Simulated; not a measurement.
Yb₃PbO: settings compared

The command:

```bash
dft run input.yaml --threads 1 --pin off --max-ram 2560MiB --backend cpu --events-out ev --progress --plain --runs-dir out
```

The input file (plane waves):

```yaml
crystal:
  lattice:
    - [4.911274, 0.018238, -0.054936]
    - [0.018238, 4.80417, -0.105632]
    - [-0.054936, -0.105632, 4.875128]
  atoms:
    - { symbol: Pb, position: [0.999485, 0.989348, 0.985444] }
    - { symbol: O, position: [0.492517, 0.500869, 0.495823] }
    - { symbol: Yb, position: [0.009744, 0.503486, 0.500951] }
    - { symbol: Yb, position: [0.500666, 0.004775, 0.501822] }
    - { symbol: Yb, position: [0.498705, 0.496147, 0.992813] }
kpoints:
  mp_grid: { grid: [4, 4, 4], shift: [0.0, 0.0, 0.5] }
magnetization:
  spin_polarized: true
scf:
  occupations: { method: fermi_dirac }
hamiltonian:
  pseudopotentials: { kind: paw }
  xc: pbe
  hubbard:
    projectors: all-electron-ortho-atomic
    sites: [{ species: Yb, l: f, u_eff: 3.57 }]
basis:
  ecutwfc: 420
output:
  forces: true
  stress: true
  eigenvalues: true
  write_density: true
  write_potential: true
  elf: true
  volumetric_format: npy
```

Origin of the cell: a strained cell with displaced atoms, so it need not be a known compound.

The smearing width isn't typed, so it takes its default of 0.1 eV.

Output of this run (shortened):

```
SCF iter   1: F=—  HF=-53863.506556 eV  Δρ=7.71e-2  dr2=6.34e0  dr2_m=3.42e0  M=-0.573 μB ∫|m|=0.947 μB
SCF iter   2: F=—  HF=-53862.930164 eV  Δρ=4.05e-2  dr2=3.21e0  dr2_m=1.22e0  M=-0.385 μB ∫|m|=0.700 μB
SCF iter   3: F=—  HF=-53862.985226 eV  Δρ=2.09e-2  dr2=1.43e0  dr2_m=2.16e-1  M=-0.214 μB ∫|m|=0.481 μB
SCF iter   4: F=—  HF=-53862.884879 eV  Δρ=9.09e-3  dr2=6.15e-1  dr2_m=1.80e-2  M=-0.182 μB ∫|m|=0.482 μB
SCF iter   5: F=—  HF=-53862.847165 eV  Δρ=1.32e-2  dr2=3.96e-1  dr2_m=2.20e-2  M=-0.084 μB ∫|m|=0.310 μB
[… 13 lines left out …]
SCF iter   6: F=—  HF=-53862.912541 eV  Δρ=5.04e-5  dr2=8.39e-6  dr2_m=2.72e-10  M=0.000 μB ∫|m|=0.000 μB
SCF iter   7: F=—  HF=-53862.912541 eV  Δρ=2.78e-5  dr2=6.11e-6  dr2_m=2.15e-10  M=0.000 μB ∫|m|=0.000 μB
SCF iter   8: F=—  HF=-53862.912540 eV  Δρ=2.53e-5  dr2=3.07e-6  dr2_m=2.87e-10  M=0.000 μB ∫|m|=0.000 μB
SCF iter   9: F=—  HF=-53862.912539 eV  Δρ=5.98e-6  dr2=2.95e-7  dr2_m=4.59e-11  M=0.000 μB ∫|m|=0.000 μB
SCF iter  10: F=-53862.912539 eV  HF=-53862.912539 eV  Δρ=2.92e-6  dr2=5.83e-8  dr2_m=1.08e-11  M=-0.000 μB ∫|m|=0.000 μB
SCF 1 converged in 10 iterations: F = -53862.912539 eV  dr2 = 5.83e-8
SCF converged after 23 iterations (13 of them in the search for the orbital order of the open f shells)
Magnetization: -0.0000 μB (46.0000 up, 46.0000 down)
Absolute magnetization: 0.0000 μB (∫|ρ↑−ρ↓|, with the PAW one-centre terms)
Spin contamination: 0.0000 ħ² per cell (⟨S²⟩ above its minimum at these occupations)
Per-site moments (μB) at R_I (Å): [(6.077e-7, 1.340307), (3.651e-7, 0.978376), (1.681e-7, 0.978376), (2.020e-7, 0.983971), (1.701e-7, 0.999988)]
Free energy (F): -53862.912539 eV
Harris-Foulkes:  -53862.912539 eV  (|F-HF|=4.66e-8)
Internal energy: -53862.893822 eV  (E = F + TS)
E sigma→0 (E₀):  -53862.903180 eV
Entropy (-TS):   -0.018717 eV (-3.743 meV/atom)
Fermi energy:    13.765658 eV
--- Per-component energies (eV) ---
  E_band       = 237.706305
  E_kinetic    = 1533.750340
  E_local      = -19143.721188  (includes V_loc(G=0)·N_el)
  E_nonlocal   = 2074.993345
  E_hartree    = 8370.428163
  E_xc         = -784.786783
  E_vxc        = -837.832363  (∫ρ·V_xc dr)
  E_hubbard    = 0.465532  (on-site DFT+U / exact-exchange correction)
  E_vhub       = -73.569579  (the Hubbard potential's part of the band-sum identity)
  E_paw        = -32647.413825  (= ΣΔE_a)
  E_vpaw       = -56.771041  (= ΣTr[D̂ρ^β])
  E_aug_tail   = 0.002478  (compensation charges beyond the density's cutoff)
  E_ewald      = -13266.611884
  E_smearing   = -0.018717  (= −TS)
[… 4 lines left out …]
  atom   2  O      0.180879    -0.009485    -0.026226
  atom   3  Yb    -0.356780    -0.098946    -0.248223
  atom   4  Yb     0.059752    -0.205704    -0.216129
  atom   5  Yb     0.107888     0.085385     0.226033
  max |Σ_I F_I| component: 1.56e-5 eV/Å
--- Stress (GPa, compression-positive) ---
        0.748060      -0.353369       1.011450
       -0.353369       2.193174       2.170564
        1.011450       2.170564       1.077682
  P = ⅓ Tr σ = 1.3396 GPa (13.396 kbar)
Occupation matrices written to <dir>
```

The same input was run again with these changes:

1. `scf.occupations.method` fermi_dirac → cold; `scf.occupations.width` default → 0.01
2. `scf.mixing.preconditioner` default → local_kerker
3. `hamiltonian.hubbard` { projectors: all-electron-ortho-atomic, sites: [{ species: Yb, l: f, u_eff: 3.57 }] } → { sites: [{ species: Yb, l: f, u_eff: 6.0 }], double_counting: fll }
4. `scf.n_extra_bands` default → 0; `scf.occupations` { method: fermi_dirac } → { method: fermi_dirac, width: 0.3 }; `scf.max_iter` default → 50

| run | end | SCF iterations | P (GPa) | max force component (eV/Å) | gap on mesh (eV) | moment (μB) | ΔE(σ→0) (meV/atom) |
| --- | --- | --- | --- | --- | --- | --- | --- |
| base | converged | 23 | 1.34 | 0.357 | – | 0.00 | 0 |
| 1 | converged | 21 | 1.32 | 0.359 | 0.12 | 0.00 | -0.33 |
| 2 | converged | 20 | 1.34 | 0.357 | – | 0.00 | 0.00 |
| 3 | converged | 22 | 2.18 | 0.378 | – | 0.00 | – |
| 4 | input refused | 0 | – | – | – | – | – |

Energies are compared only where functional, datasets, charge and starting cell are the same.

Caveats of the base run: no spin-orbit coupling, though heavy elements are present; the k mesh is coarse if the cell is a metal.

The base run took 2.7 min on 1 thread of Intel(R) Xeon(R) 6975P-C (Granite Rapids) (shared host), peak memory 0.86 GiB, from the program's own first density.
